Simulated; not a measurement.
# Notes on a calculation: LuSb in the zincblende structure

Computed with an electronic-structure code (plane waves, PAW, 420 eV cutoff): PBE, scalar-relativistic, no spin polarisation, 10×10×10 k-mesh, Gaussian smearing of 0.05 eV. The datasets are the program's generated set soft_2.

This is a trial structure: such lanthanide and actinide compounds mostly take the rock-salt structure.

Starting cell:

```cif
data_structure
_symmetry_space_group_name_H-M 'P 1'
_symmetry_Int_Tables_number 1
_cell_length_a 4.6987
_cell_length_b 4.6987
_cell_length_c 4.6987
_cell_angle_alpha 60.000
_cell_angle_beta 60.000
_cell_angle_gamma 60.000
_cell_volume 73.35
loop_
_atom_site_label
_atom_site_type_symbol
_atom_site_fract_x
_atom_site_fract_y
_atom_site_fract_z
_atom_site_occupancy
Lu1 Lu 0.00000 0.00000 0.00000 1
Sb1 Sb 0.25000 0.25000 0.25000 1
```

The first steps of the search for zero pressure:

```csv
run,level,k-mesh,kind,V (Å³/atom),P (GPa),gap on the mesh (eV)
1,PBE,10×10×10,fixed cell,36.68,4.1,1.45
2,PBE,10×10×10,fixed cell,37.67,2.7,1.49
```

**Question.** At which volume does PBE reach zero pressure?

**Answer.** 40.05 Å³/atom, about 9.2 % over the start.

The steps that followed:

```csv
run,level,k-mesh,kind,V (Å³/atom),P (GPa),E − E(final) (meV/atom),gap on the mesh (eV)
3,PBE,10×10×10,fixed cell,40.16,-0.1,0.0,1.57
4,PBE,10×10×10,fixed cell,40.05,0.0,0.0,1.57
```

The final structure (symmetry read at 0.01 Å). It takes space group F-43m (No. 216, cubic). The conventional cell has a = 6.843 Å, b = 6.843 Å, c = 6.843 Å, α = 90.00°, β = 90.00°, γ = 90.00°. Around Lu (site symmetry -43m) lie 4 Sb at 2.96 Å. Sb (site symmetry -43m) has 4 Lu at 2.96 Å as nearest neighbours. (Neighbours are counted to 15 % beyond the shortest distance.)

- At the final geometry the gap, band path included, is 1.57 eV.
- The equation of state gives B0 = 39 GPa and B0′ = 4.0.
- The elastic tensor is positive definite (smallest eigenvalue 6.0 GPa).
- Against the elements' standard states, run alike and uncorrected, the formation energy is -0.51 eV/atom.
- The runs in the table took roughly 0.5 core-minutes.

**What lies behind the numbers.**

Formal charges Lu³⁺, Sb³⁻ balance and leave closed shells on every ion, so a band insulator is expected, and the gap is 1.57 eV.

Within 0.6 eV of the edges the projected states are 70 % Sb 5p at the top of the valence band and 93 % Lu 5d at the bottom of the conduction band. The valence edge mixes anion p with metal states, so the bond is partly covalent and the gap isn't a plain transfer from Sb to Lu.

Bader charges against formal ones: Lu +1.61 (+3), Sb −1.61 (−3). The cations give up 54 % of the formal charge; Bader charges stay under formal ones because the anions' density reaches into the cations' basins, the more so the higher the formal charge and the softer the anion.

Kohn–Sham gaps of semilocal functionals lie under measured ones, often by a third or more. For elements this heavy, spin–orbit coupling would shift levels and gaps; it isn't included here.

Hardware used for the timed run behind this: 2 threads of Arm Neoverse V2. The host was shared, and the program was a development build.
